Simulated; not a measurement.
Input

```yaml
crystal:
  lattice:
    - [0.0, 4.0077479022, 4.0077479022]
    - [4.0077479022, 0.0, 4.0077479022]
    - [4.0077479022, 4.0077479022, 0.0]
  atoms:
    - { symbol: Cs, position: [0.0, 0.0, 0.0] }
hamiltonian:
  xc: revpbe
  pseudopotentials:
    kind: paw
    paw:
      Cs: "pseudopotentials/Cs.paw"
basis:
  ecutwfc: 420
  fft_grid_basis: typed
kpoints:
  mp_grid: { grid: [11, 11, 11], shift: [0, 0, 0] }
magnetization:
  spin_polarized: false
scf:
  occupations: { method: fermi_dirac, width: 0.1 }
```

Terminal output

```
Engine: dft, aarch64-unknown-linux-gnu
Pseudopotentials: kind: paw
Pseudopotential: Cs, paw, valence charge 9, recommended cutoff 420 eV (normal) 
Functional definition: revPBE
  parameter kappa = 1.245
  parameter beta = 0.06672455060314922
  exchange = pbe_x(kappa = kappa, mu = beta*pi^2/3)
  correlation = pbe_c(beta = beta)
Crystal: 1 atoms, lattice volume = 128.745 Å³
Basis set: ecut = 420 eV, 2565 PW (Γ)
Bands: 9, of which v1, the nominal top of the filled ones, is band 5 counted from 1 (4 counted from 0)
Symmetry: 48 space group operations
Space group: Fm-3m (ITA 225), of the structure as read, at distance tolerance 5.0e-5 Å
k-points: 56 of 1331
Non-local potential: Cs, projectors of the file, l = 0: 3, l = 1: 2, l = 2: 2, l = 3: 2
PAW form: soft (Blöchl's): semilocal exchange-correlation on the pseudo side does not see the compensation charge
PAW frozen core: Cs, regenerated for the run's functional, and the local potential with it (the file was generated under x = pbe(κ = 0.804, μ = 0.2195149727645171), c = pbe(β = 0.06672455060314922))
PAW one-centre angular grid: Cs, 194 points (default); XC on 64 Gauss nodes
Initial density: superposition of atomic densities (neutral atoms: chi_scale 0, normalization atom), corrected by the library's trained network
Initial wavefunctions: pseudopotential atomic-orbital guess
Functional: x = revpbe(κ = 1.245, μ = 0.2195149727645171), c = pbe(β = 0.06672455060314922)
SCF iter   1: F=—  HF=-5677.670489 eV  |F-HF|=—  |Δ(HF+E_count)|=         —  Δρ=7.41e-4  dr2=5.92e-4  ethr=1.77e-3  ⟨swp⟩=6.1  Hψ=4198  notcnv=0
SCF iter   2: F=—  HF=-5677.671426 eV  |F-HF|=—  |Δ(HF+E_count)|=   9.37e-4  Δρ=4.51e-4  dr2=2.81e-4  ethr=6.58e-6  ⟨swp⟩=2.2  Hψ=1214  notcnv=0
SCF iter   3: F=—  HF=-5677.671943 eV  |F-HF|=—  |Δ(HF+E_count)|=   5.17e-4  Δρ=8.81e-5  dr2=3.59e-5  ethr=3.12e-6  ⟨swp⟩=2.9  Hψ=774  notcnv=0
SCF iter   4: F=—  HF=-5677.671971 eV  |F-HF|=—  |Δ(HF+E_count)|=   2.72e-5  Δρ=4.38e-5  dr2=8.50e-6  ethr=3.99e-7  ⟨swp⟩=1.7  Hψ=546  notcnv=0
SCF iter   5: F=—  HF=-5677.671975 eV  |F-HF|=—  |Δ(HF+E_count)|=   4.04e-6  Δρ=1.17e-5  dr2=5.99e-7  ethr=9.44e-8  ⟨swp⟩=1.7  Hψ=545  notcnv=0
SCF iter   6: F=-5677.671975 eV  HF=-5677.671975 eV  |F-HF|=5.51e-8  |Δ(HF+E_count)|=   3.44e-7  Δρ=3.58e-6  dr2=2.03e-8  ethr=1.11e-9  ⟨swp⟩=1.2  Hψ=1518  notcnv=0
SCF 1 converged in 6 iterations: F = -5677.671975 eV  dr2 = 2.03e-8
SCF converged after 6 iterations
Free energy (F): -5677.671975 eV
Harris-Foulkes:  -5677.671975 eV  (|F-HF|=5.51e-8)
Internal energy: -5677.630929 eV  (E = F + TS)
E sigma→0 (E₀):  -5677.651452 eV
Entropy (-TS):   -0.041046 eV (-41.046 meV/atom)
Fermi energy:    1.881818 eV
--- Per-component energies (eV) ---
  E_band       = -96.166210
  E_kinetic    = 140.764124
  E_local      = -414.502983  (includes V_loc(G=0)·N_el)
  E_nonlocal   = 29.788311
  E_hartree    = 146.298068
  E_xc         = -173.256058
  E_vxc        = -124.457475  (∫ρ·V_xc dr)
  E_paw        = -5073.103458  (= ΣΔE_a)
  E_vpaw       = -20.354971  (= ΣTr[D̂ρ^β])
  E_aug_tail   = -0.000001  (compensation charges beyond the density's cutoff)
  E_ewald      = -333.582076
  E_core_change = -0.036857  (= ΣΔE_core)
  E_smearing   = -0.041046  (= −TS)
  E_closure    = 0.000000  (closes the sum)
  Σ components = -5677.671975   (vs F -5677.671975, Δ=0.00e0)
```

The run behind this took 2.5 s (wall time) on 2 threads of Arm Neoverse N1. The host was shared with other jobs. The program was a development build.
